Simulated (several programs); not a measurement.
## What each method gives for GeCl2 (2H monolayer)

GeCl2 as a 2H monolayer, relaxed with r2SCAN in the unnamed code, was computed with several methods. In-plane lattice: a = 3.741 Å, b = 3.741 Å, γ = 120.0°; thickness between the outer nuclei 3.28 Å. Ge has 6 Cl at 2.71 Å; Cl has 3 Ge at 2.71 Å. The calculation is spin-unpolarised, and the structure need not be a phase that has been made.

```
CELL_PARAMETERS angstrom
3.74141 0.00000 0.00000
-1.87071 3.24016 0.00000
0.00000 0.00000 29.41634
ATOMIC_POSITIONS crystal
Ge 0.33333 0.66667 0.30595
Cl 0.66667 0.33333 0.36177
Cl 0.66667 0.33333 0.25014
```
The sheet repeats along a and b alone.

Gaps and times are for a single point on this cell. Times are rough, from shared hosts (AMD EPYC 7R13 Processor; Arm Neoverse V2; NVIDIA H100 80GB HBM3). Each method has its own mesh and cell size. PM6 (MOPAC), PM7 (MOPAC), GFN1-xTB (tblite), GFN2-xTB (tblite) treat a cluster of cells at its zone centre, which samples few k points: where these miss a band edge, the gap comes out too large for that reason alone. Gaps from k meshes are read at a limited set of points (mesh, symmetry points, PBE's band edges), so each method's own least gap may be somewhat smaller. xTB and the PM methods were fitted mostly to molecules, and can miss a solid's gap by electronvolts. Minimal bases can be far off for gaps. Times of the plane-wave ladder aren't listed, since it ran on unlike processors and cards. GLLB-SC's gap includes the derivative discontinuity. d marks a direct gap, i an indirect one (no mark: not told apart).

| method | kind | gap (eV) | atoms computed | processor time |
| --- | --- | --- | --- | --- |
| PM7 (MOPAC) | semi-empirical | 8.32 | cluster | – |
| GFN2-xTB (tblite) | tight binding | 3.99 | cluster | – |
| GFN1-xTB (tblite) | tight binding | 2.80 | cluster | – |
| PM6 (MOPAC) | semi-empirical | 8.08 | cluster | – |
| PBE/single zeta (GPAW) | small basis | 3.00 i | 3 | – |
| light PBE (260 eV and a coarse mesh) | light plane-wave | 2.90 i | 3 | 3.9 s |
| LDA | semilocal | 2.78 i | 3 | – |
| PBE | semilocal | 2.89 i | 3 | – |
| PBE+SOC | semilocal | 2.84 i | 3 | – |
| LC-ωPBE | hybrid | 8.54 i | 3 | – |
| r2SCAN | semilocal | 3.10 i | 3 | – |
| r2SCANh | hybrid | 3.69 i | 3 | – |
| HSE06 | hybrid | 3.73 i | 3 | – |
| GLLB-SC (GPAW) | model potential | 4.57 | 3 | – |
| PBE0 | hybrid | 4.45 i | 3 | – |
| HSE06+SOC | hybrid | 3.68 i | 3 | – |

Against HSE06 (3.73 eV) and with closed or daggered gaps left aside, the nearest gap at the points sampled is that of r2SCANh (-0.04 eV) and the farthest that of LC-ωPBE (+4.81 eV). HSE06 is only a yardstick of convenience, and nearness to it can be luck.

Only the rows marked +SOC include spin-orbit coupling.
